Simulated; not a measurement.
## The perfect armchair graphene nanoribbon (N = 13, H edges)

What gap, if any, does the armchair graphene nanoribbon (N = 13, H edges) have, and how does it change with the functional and under strain?

Program: an electronic-structure code. Level of theory: DFT PBE, plane waves, PAW; relaxation of a wire's period, in the first sound run; inputs show where later runs differ. Results are calculated unless marked as measured.

## Step 1: Starting point

The cell holds 30 atoms: 26 C and 4 H. Cell: a = 23.610 Å, b = 7.000 Å, c = 4.260 Å, α = 90.0°, β = 90.0°, γ = 90.0°. Vacuum lies along a and b. The structure's axis is c.

## Step 2: Relaxation of atoms and period

Band widths follow the bond lengths, so the wire is relaxed first. The atoms and the third cell vector are free; the box across stays fixed as vacuum. A Fermi-Dirac smearing is set since the result may be a metal. The pressure printed is a third of the stress's trace over the whole box, vacuum included; only the stress along the axis is relaxed.

input.yaml

```yaml
crystal:
  lattice:
    - [23.61, 0.0, 0.0]
    - [0.0, 7.0, 0.0]
    - [0.0, 0.0, 4.26]
  atoms:
    - { symbol: C, position: [0.187490351, 0.5, 0.0] }
    - { symbol: C, position: [0.291662826, 0.5, 0.0] }
    - { symbol: C, position: [0.395835302, 0.5, 0.0] }
    - { symbol: C, position: [0.500007777, 0.5, 0.0] }
    - { symbol: C, position: [0.604180253, 0.5, 0.0] }
    - { symbol: C, position: [0.708352728, 0.5, 0.0] }
    - { symbol: C, position: [0.812525204, 0.5, 0.0] }
    - { symbol: C, position: [0.187490351, 0.5, 0.333333333] }
    - { symbol: C, position: [0.291662826, 0.5, 0.333333333] }
    - { symbol: C, position: [0.395835302, 0.5, 0.333333333] }
    - { symbol: C, position: [0.500007777, 0.5, 0.333333333] }
    - { symbol: C, position: [0.604180253, 0.5, 0.333333333] }
    - { symbol: C, position: [0.708352728, 0.5, 0.333333333] }
    - { symbol: C, position: [0.812525204, 0.5, 0.333333333] }
    - { symbol: H, position: [0.14824227, 0.5, 0.458920188] }
    - { symbol: H, position: [0.851773284, 0.5, 0.458920188] }
    - { symbol: C, position: [0.239576589, 0.5, 0.5] }
    - { symbol: C, position: [0.343749064, 0.5, 0.5] }
    - { symbol: C, position: [0.44792154, 0.5, 0.5] }
    - { symbol: C, position: [0.552094015, 0.5, 0.5] }
    - { symbol: C, position: [0.656266491, 0.5, 0.5] }
    - { symbol: C, position: [0.760438966, 0.5, 0.5] }
    - { symbol: C, position: [0.239576589, 0.5, 0.833333333] }
    - { symbol: C, position: [0.343749064, 0.5, 0.833333333] }
    - { symbol: C, position: [0.44792154, 0.5, 0.833333333] }
    - { symbol: C, position: [0.552094015, 0.5, 0.833333333] }
    - { symbol: C, position: [0.656266491, 0.5, 0.833333333] }
    - { symbol: C, position: [0.760438966, 0.5, 0.833333333] }
    - { symbol: H, position: [0.14824227, 0.5, 0.874413146] }
    - { symbol: H, position: [0.851773284, 0.5, 0.874413146] }
kpoints:
  mp_grid: { grid: [1, 1, 19] }
scf:
  occupations: { method: fermi_dirac, width: 0.05 }
hamiltonian:
  xc: pbe
relax:
  cell: { fix: [a, b, alpha, beta, gamma] }
  max_steps: 60
```

Launch:

```
$ dft run input.yaml --threads 8 --pin off --max-ram 16384MiB --backend cpu --events-out ev --progress --plain --runs-dir out
```

Numbers of over 12 decimals in the logs are rounded to 6 here.

The log of the run:

```text
Engine: dft, aarch64-unknown-linux-gnu
Pseudopotentials: kind: paw
Pseudopotential: C, paw, valence charge 4, recommended cutoff 420 eV (normal), C.paw
Pseudopotential: H, paw, valence charge 1, recommended cutoff 420 eV (normal), H.paw
Functional definition: PBE
  parameter kappa = 0.804
  parameter beta = 0.066725
  exchange = pbe_x(kappa = kappa, mu = beta*pi^2/3)
  correlation = pbe_c(beta = beta)
Crystal: 30 atoms, lattice volume = 704.050 Å³
Basis set: ecut = 420 eV, 13767 PW (Γ), exchange–correlation on 320×96×60 points (8 copies of the dense FFT grid, shifted against one another)
Bands: 84, of which v1, the nominal top of the filled ones, is band 54 counted from 1 (53 counted from 0)
Symmetry: 8 space group operations
Space group: Pmmm (ITA 47), of the structure as read, at distance tolerance 8.9e-5 Å
k-points: 10 of 19
Non-local potential: C, projectors of the file, l = 0: 2, l = 1: 2, l = 2: 1
Non-local potential: H, projectors of the file, l = 0: 2, l = 1: 1
PAW form: soft (Blöchl's): semilocal exchange-correlation on the pseudo side does not see the compensation charge
PAW one-centre angular grid: C, 110 points (default); XC on 64 Gauss nodes
PAW one-centre angular grid: H, 110 points (default); XC on 64 Gauss nodes
Initial density: superposition of atomic densities (neutral atoms: chi_scale 0, normalization atom), corrected by the library's trained network
Initial wavefunctions: pseudopotential atomic-orbital guess
Functional: x = pbe(κ = 0.804, μ = 0.219515), c = pbe(β = 0.066725)
SCF iter   1: F=—  HF=-6587.505770 eV  |F-HF|=—  |Δ(HF+E_count)|=         —  Δρ=2.56e-3  dr2=1.47e-1  ethr=1.77e-3  ⟨swp⟩=9.8  Hψ=4848  notcnv=0  defer=158
preconditioner: auto → Resta (q_TF=auto, 1.996 Å⁻¹)  ε∞=2.0  [insulator: Δε(μ)=0.836 eV  Ē_g=14.446 eV  σ=0.050 eV  W_gap=1.00  n_scr=104 (ndim 8)  ℏωp=14.5 eV  f_vac=0.589  D(μ)=0.00/eV (n_scr^D=0)  ε∞_Penn≈2.0  vacuum switching on, ρ_ref=1.5e-2 e/Å³]
SCF iter   2: F=—  HF=-6587.487437 eV  |F-HF|=—  |Δ(HF+E_count)|=   1.83e-2  Δρ=2.03e-3  dr2=8.64e-2  ethr=1.36e-4  ⟨swp⟩=2.0  Hψ=1318  notcnv=0  defer=235
SCF iter   3: F=—  HF=-6587.476292 eV  |F-HF|=—  |Δ(HF+E_count)|=   1.11e-2  Δρ=1.04e-3  dr2=1.63e-2  ethr=8.00e-5  ⟨swp⟩=2.0  Hψ=917  notcnv=0  defer=235
SCF iter   4: F=—  HF=-6587.474643 eV  |F-HF|=—  |Δ(HF+E_count)|=   1.65e-3  Δρ=4.72e-4  dr2=2.47e-3  ethr=1.51e-5  ⟨swp⟩=2.1  Hψ=1117  notcnv=0  defer=235
SCF iter   5: F=—  HF=-6587.475488 eV  |F-HF|=—  |Δ(HF+E_count)|=   8.45e-4  Δρ=1.54e-4  dr2=1.27e-4  ethr=2.29e-6  ⟨swp⟩=2.2  Hψ=1033  notcnv=0  defer=235
SCF iter   6: F=—  HF=-6587.475743 eV  |F-HF|=—  |Δ(HF+E_count)|=   2.55e-4  Δρ=5.81e-5  dr2=1.98e-5  ethr=1.18e-7  ⟨swp⟩=2.0  Hψ=1114  notcnv=0  defer=235
SCF iter   7: F=—  HF=-6587.475938 eV  |F-HF|=—  |Δ(HF+E_count)|=   1.95e-4  Δρ=1.47e-5  dr2=1.85e-6  ethr=1.83e-8  ⟨swp⟩=2.4  Hψ=1271  notcnv=0  defer=233
SCF iter   8: F=-6587.475938 eV  HF=-6587.475937 eV  |F-HF|=4.62e-7  |Δ(HF+E_count)|=   2.97e-7  Δρ=4.50e-6  dr2=9.41e-8  ethr=9.26e-11  ⟨swp⟩=3.8  Hψ=2996  notcnv=0
SCF 1 converged in 8 iterations: F = -6587.475938 eV  dr2 = 9.41e-8
  greatest PAW one-centre occupation: 0.674 electrons in one spin orbital (limit 2), on the C atom at site 12 (counted from 0), in its partial waves of l = 0
relax step   1: F+E_penalty+E_count = -6587.47593775 eV  Δ(F+E_penalty+E_count) = +0.000e0 eV  max|allowed force component| = 2.398e0 eV/Å  Δτ_max = 0.0000 Å  P = +0.686 GPa  Ω = 704.050 Å³  fix = [a, b, alpha, beta, gamma]  reactions: a +0.813, b +0.114 GPa  (8 SCF iters, dr2 threshold 1.00e-7 eV, accepted)
Crystal: 30 atoms, lattice volume = 707.672 Å³
Basis set: ecut = 420 eV, 13875 PW (Γ), exchange–correlation on 320×96×60 points (8 copies of the dense FFT grid, shifted against one another)
Initial density: handed on by an earlier stage of this run
Initial wavefunctions: those handed on with the density
iter 1 solved again at ethr=7.46e-5 eV; its pass at ethr=3.10e-3 eV (dr2=8.06e-2 eV) is discarded
SCF iter   1: F=—  HF=-6587.695150 eV  |F-HF|=—  |Δ(HF+E_count)|=         —  Δρ=3.85e-3  dr2=8.28e-2  ethr=7.46e-5  ⟨swp⟩=7.2  Hψ=3633  notcnv=0  defer=2
preconditioner: auto → Resta (q_TF=auto, 1.994 Å⁻¹)  ε∞=2.1  [insulator: Δε(μ)=0.849 eV  Ē_g=14.101 eV  σ=0.050 eV  W_gap=1.00  n_scr=104 (ndim 8)  ℏωp=14.5 eV  f_vac=0.592  D(μ)=0.00/eV (n_scr^D=0)  ε∞_Penn≈2.1  vacuum switching on, ρ_ref=1.4e-2 e/Å³]
SCF iter   2: F=—  HF=-6587.677122 eV  |F-HF|=—  |Δ(HF+E_count)|=   1.80e-2  Δρ=1.63e-3  dr2=2.02e-2  ethr=7.46e-5  ⟨swp⟩=3.6  Hψ=1549  notcnv=0  defer=23
SCF iter   3: F=—  HF=-6587.676524 eV  |F-HF|=—  |Δ(HF+E_count)|=   5.98e-4  Δρ=8.85e-4  dr2=1.62e-2  ethr=1.87e-5  ⟨swp⟩=2.7  Hψ=1307  notcnv=0  defer=35
SCF iter   4: F=—  HF=-6587.674300 eV  |F-HF|=—  |Δ(HF+E_count)|=   2.22e-3  Δρ=3.38e-4  dr2=8.47e-4  ethr=1.50e-5  ⟨swp⟩=2.0  Hψ=931  notcnv=0  defer=37
SCF iter   5: F=—  HF=-6587.674483 eV  |F-HF|=—  |Δ(HF+E_count)|=   1.83e-4  Δρ=1.20e-4  dr2=6.48e-5  ethr=7.84e-7  ⟨swp⟩=2.0  Hψ=1089  notcnv=0  defer=43
SCF iter   6: F=—  HF=-6587.674496 eV  |F-HF|=—  |Δ(HF+E_count)|=   1.36e-5  Δρ=3.58e-5  dr2=8.85e-6  ethr=6.00e-8  ⟨swp⟩=2.0  Hψ=969  notcnv=0  defer=43
SCF iter   7: F=-6587.674498 eV  HF=-6587.674498 eV  |F-HF|=3.31e-8  |Δ(HF+E_count)|=   1.47e-6  Δρ=1.08e-5  dr2=8.19e-7  ethr=2.78e-9  ⟨swp⟩=4.9  Hψ=2563  notcnv=0
SCF 2 converged in 7 iterations: F = -6587.674498 eV  dr2 = 8.19e-7
  greatest PAW one-centre occupation: 0.676 electrons in one spin orbital (limit 2), on the C atom at site 13 (counted from 0), in its partial waves of l = 0
relax step   2: F+E_penalty+E_count = -6587.67449776 eV  Δ(F+E_penalty+E_count) = -1.986e-1 eV  max|allowed force component| = 7.375e-1 eV/Å  Δτ_max = 0.0443 Å  P = +0.216 GPa  Ω = 707.672 Å³  energy of the carried Pulay correction = -4.259e-3 eV  fix = [a, b, alpha, beta, gamma]  reactions: a +0.402, b +0.107 GPa  (7 SCF iters, dr2 threshold 3.00e-6 eV, accepted)
Crystal: 30 atoms, lattice volume = 708.359 Å³
Basis set: ecut = 420 eV, 13883 PW (Γ), exchange–correlation on 320×96×60 points (8 copies of the dense FFT grid, shifted against one another)
iter 1 solved again at ethr=1.29e-5 eV; its pass at ethr=3.10e-3 eV (dr2=1.40e-2 eV) is discarded
SCF iter   1: F=—  HF=-6587.695295 eV  |F-HF|=—  |Δ(HF+E_count)|=         —  Δρ=1.72e-3  dr2=1.42e-2  ethr=1.29e-5  ⟨swp⟩=2.9  Hψ=3256  notcnv=0
[...]
Initial wavefunctions: pseudopotential atomic-orbital guess (no wavefunctions were taken with the density)
iter 1 solved again at ethr=4.41e-7 eV; its pass at ethr=3.10e-3 eV (dr2=4.77e-4 eV) is discarded
SCF iter   1: F=—  HF=-6587.696317 eV  |F-HF|=—  |Δ(HF+E_count)|=         —  Δρ=3.53e-5  dr2=7.08e-7  ethr=4.41e-7  ⟨swp⟩=16.5  Hψ=10925  notcnv=0  defer=10
eigensolver tolerance schedule: the retry pair's looser diagonalisation over-reported the residual by 671.85 of it (diagonalisation noise at 0.11 of the residual, at the tolerance the schedule requests for it); recorded, not acted on — ethr = c·dr2/N_el stays at c = 1.0e-1
preconditioner: auto → Resta (q_TF=auto, 1.994 Å⁻¹)  ε∞=2.1  [insulator: Δε(μ)=0.869 eV  Ē_g=14.113 eV  σ=0.050 eV  W_gap=1.00  n_scr=104 (ndim 8)  ℏωp=14.5 eV  f_vac=0.591  D(μ)=0.00/eV (n_scr^D=0)  ε∞_Penn≈2.1  vacuum switching on, ρ_ref=1.4e-2 e/Å³]
SCF iter   2: F=—  HF=-6587.696921 eV  |F-HF|=—  |Δ(HF+E_count)|=   6.04e-4  Δρ=1.78e-5  dr2=1.79e-7  ethr=6.56e-10  ⟨swp⟩=3.0  Hψ=1755  notcnv=0  defer=8
SCF iter   3: F=—  HF=-6587.697109 eV  |F-HF|=—  |Δ(HF+E_count)|=   1.88e-4  Δρ=2.21e-6  dr2=5.94e-8  ethr=1.66e-10  ⟨swp⟩=2.4  Hψ=1275  notcnv=0  defer=8
SCF iter   4: F=—  HF=-6587.697112 eV  |F-HF|=—  |Δ(HF+E_count)|=   3.15e-6  Δρ=9.90e-7  dr2=2.44e-8  ethr=5.50e-11  ⟨swp⟩=2.0  Hψ=974  notcnv=0  defer=8
SCF iter   5: F=—  HF=-6587.697112 eV  |F-HF|=—  |Δ(HF+E_count)|=   4.64e-8  Δρ=4.89e-7  dr2=1.23e-9  ethr=2.26e-11  ⟨swp⟩=2.0  Hψ=850  notcnv=0  defer=8
SCF iter   6: F=-6587.697112 eV  HF=-6587.697112 eV  |F-HF|=9.00e-11  |Δ(HF+E_count)|=   5.77e-9  Δρ=1.22e-7  dr2=1.60e-10  ethr=1.00e-12  ⟨swp⟩=5.0  Hψ=2805  notcnv=0
SCF 6 converged in 6 iterations: F = -6587.697112 eV  dr2 = 1.60e-10
relax step   6: F+E_penalty+E_count = -6587.69711245 eV  Δ(F+E_penalty+E_count) = -5.137e-3 eV  max|allowed force component| = 5.528e-3 eV/Å  Δτ_max = 0.0000 Å  P = +0.045 GPa  Ω = 708.466 Å³  fix = [a, b, alpha, beta, gamma]  reactions: a -0.000, b +0.129 GPa  stress off target by 6.67e-3 GPa on what of the cell is left free  SCF on the basis re-selected at this cell (its energy is not comparable with the rows above)  (6 SCF iters)
basis re-selected at this cell: Δ(F+E_penalty+E_count) = -5.137e-3 eV, ΔP = +0.010 GPa vs the last step (what re-selecting the basis moved, of the pressure what is left beyond the Pulay correction that the steps carried, after the strain that the cell walked since its last selection, with what the two solves' SCF thresholds leave and, on support functions, any second-order correction that the steps lacked; it is no m [...]
SCF converged after 6 iterations
Free energy (F): -6587.697112 eV
Harris-Foulkes:  -6587.697112 eV  (|F-HF|=9.00e-11)
Internal energy: -6587.697090 eV  (E = F + TS)
E sigma→0 (E₀):  -6587.697101 eV
Entropy (-TS):   -0.000022 eV (-0.001 meV/atom)
Fermi energy:    -0.282170 eV
--- Per-component energies (eV) ---
  E_band       = -1000.953360
  E_kinetic    = 2413.584822
  E_local      = -23815.772360  (includes V_loc(G=0)·N_el)
  E_nonlocal   = 716.677572
  E_hartree    = 10726.200790
  E_xc         = -1281.863239
  E_vxc        = -1588.374015  (∫ρ·V_xc dr)
  E_paw        = -2585.033681  (= ΣΔE_a)
  E_vpaw       = -179.466203  (= ΣTr[D̂ρ^β])
  E_aug_tail   = -0.005409  (compensation charges beyond the density's cutoff)
  E_ewald      = 7238.514415
  E_smearing   = -0.000022  (= −TS)
  E_closure    = -0.000000  (closes the sum)
  Σ components = -6587.697112   (vs F -6587.697112, Δ=0.00e0)
--- Forces (eV/Å), atoms counted from 1 ---
  atom   1  C     -0.00130870     0.00000000     0.00552816
  atom   2  C     -0.00056578     0.00000000    -0.00118467
  atom   3  C      0.00048757    -0.00000000    -0.00189596
  atom   4  C     -0.00000000    -0.00000000     0.00029318
  atom   5  C     -0.00048757     0.00000000    -0.00189596
  atom   6  C      0.00056578    -0.00000000    -0.00118467
  atom   7  C      0.00130870    -0.00000000     0.00552816
  atom   8  C     -0.00130870     0.00000000    -0.00552816
  atom   9  C     -0.00056578     0.00000000     0.00118467
  atom  10  C      0.00048757    -0.00000000     0.00189596
  atom  11  C      0.00000000     0.00000000    -0.00029318
  atom  12  C     -0.00048757     0.00000000     0.00189596
  atom  13  C      0.00056578    -0.00000000     0.00118467
  atom  14  C      0.00130870    -0.00000000    -0.00552816
  atom  15  H      0.00082313    -0.00000000     0.00138339
  atom  16  H     -0.00082313     0.00000000     0.00138339
  atom  17  C      0.00072761    -0.00000000    -0.00265955
  atom  18  C      0.00014804    -0.00000000     0.00030718
  atom  19  C     -0.00069921     0.00000000    -0.00123409
  atom  20  C      0.00069921    -0.00000000    -0.00123409
  atom  21  C     -0.00014804     0.00000000     0.00030718
  atom  22  C     -0.00072761     0.00000000    -0.00265955
  atom  23  C      0.00072761    -0.00000000     0.00265955
  atom  24  C      0.00014804    -0.00000000    -0.00030718
  atom  25  C     -0.00069921     0.00000000     0.00123409
  atom  26  C      0.00069921    -0.00000000     0.00123409
  atom  27  C     -0.00014804     0.00000000    -0.00030718
  atom  28  C     -0.00072761     0.00000000     0.00265955
  atom  29  H      0.00082313    -0.00000000    -0.00138339
  atom  30  H     -0.00082313     0.00000000    -0.00138339
  max |Σ_I F_I| component: 1.08e-18 eV/Å
--- Stress (GPa, compression-positive) ---
       -0.000087      -0.000000      -0.000000
       -0.000000       0.128725       0.000000
       -0.000000       0.000000       0.006673
  P = ⅓ Tr σ = 0.0451 GPa (0.451 kbar)
--- Relaxed structure (5 steps of the walk, 5 accepted, 1 SCFs on fresh bases) ---
  F+E_penalty+E_count = -6587.69711245 eV   max|allowed force component| = 5.528e-3 eV/Å   (the final SCF, on the basis selected at the relaxed cell)
  cell:  # Å, volume = 708.4663 Å³
    - [23.61, 0, 0]
    - [0, 7.0, 0]
    - [0, 0, 4.286721]
  atoms:
    - { symbol: C, position: [0.187850, 0.5, 0.00690821] }
    - { symbol: C, position: [0.291012, 0.5, -0.000163211] }
    - { symbol: C, position: [0.395630, 0.5, -0.000203179] }
    - { symbol: C, position: [0.500000, 0.5, 0.000536815] }
    - { symbol: C, position: [0.604370, 0.5, -0.000203179] }
    - { symbol: C, position: [0.708988, 0.5, -0.000163211] }
    - { symbol: C, position: [0.812150, 0.5, 0.00690821] }
    - { symbol: C, position: [0.187850, 0.5, 0.326425] }
    - { symbol: C, position: [0.291012, 0.5, 0.333497] }
    - { symbol: C, position: [0.395630, 0.5, 0.333537] }
    - { symbol: C, position: [0.500000, 0.5, 0.332797] }
    - { symbol: C, position: [0.604370, 0.5, 0.333537] }
    - { symbol: C, position: [0.708988, 0.5, 0.333497] }
    - { symbol: C, position: [0.812150, 0.5, 0.326425] }
    - { symbol: H, position: [0.147292, 0.5, 0.446587] }
    - { symbol: H, position: [0.852708, 0.5, 0.446587] }
    - { symbol: C, position: [0.238906, 0.5, 0.498955] }
    - { symbol: C, position: [0.343444, 0.5, 0.500785] }
    - { symbol: C, position: [0.447736, 0.5, 0.499971] }
    - { symbol: C, position: [0.552264, 0.5, 0.499971] }
    - { symbol: C, position: [0.656556, 0.5, 0.500785] }
    - { symbol: C, position: [0.761094, 0.5, 0.498955] }
    - { symbol: C, position: [0.238906, 0.5, 0.834378] }
    - { symbol: C, position: [0.343444, 0.5, 0.832548] }
    - { symbol: C, position: [0.447736, 0.5, 0.833362] }
    - { symbol: C, position: [0.552264, 0.5, 0.833362] }
    - { symbol: C, position: [0.656556, 0.5, 0.832548] }
    - { symbol: C, position: [0.761094, 0.5, 0.834378] }
    - { symbol: H, position: [0.147292, 0.5, 0.886747] }
    - { symbol: H, position: [0.852708, 0.5, 0.886747] }
```

Wall time 36 s (8 threads of Arm Neoverse V1, shared host); peak memory 2.9 GiB; 4.4 min of CPU time.

Relaxation path:

```tsv
step	energy less that of the first step (eV)	largest force component (eV/Å)	pressure (GPa)	volume (Å³)
1	0.0000	2.3977	0.69	704.05
2	-0.1986	0.7375	0.22	707.67
3	-0.2159	0.0602	0.07	708.36
4	-0.2160	0.0104	0.03	708.48
5	-0.2160	0.0058	0.04	708.47
6*	-0.2212	0.0055	0.05	708.47
```

Relaxation steps marked * repeat the geometry before them on a plane-wave basis chosen anew for their cell, so energy and pressure can jump there.

Forces are held to the 8 operations that the run works with; a distortion that breaks them can't arise in this run.

```tsv
cell as run	before	after	change
c (Å)	4.260	4.287	+0.6 %
```

The atoms that moved most (Å, along periodic axes as changes of fractional coordinates times the final cell, across vacuum about the mean position):

```tsv
atom	dx	dy	dz	length
H16	0.022	0.000	-0.053	0.057
H30	0.022	0.000	0.053	0.057
H15	-0.022	0.000	-0.053	0.057
H29	-0.022	0.000	0.053	0.057
C7	-0.009	0.000	0.030	0.031
C14	-0.009	0.000	-0.030	0.031
C1	0.009	0.000	0.030	0.031
C8	0.009	0.000	-0.030	0.031
```

Numbers from this step:

| Quantity | Value |
| --- | --- |
| cell length along the wire | 4.287 Å |

The cell's length comes to 4.287 Å with spin left out.

(Part 1 of 4 ends here.)

[Logs are printed without paths, hosts, clocks, repeated set-up lines and the standing remarks that a program may print on its own settings, such as how far it seeks lower states.]

[Hosts, paths, dates, database ids (printed as entryN), source tags and the programs' standing remarks are cut or masked in the printed files.]
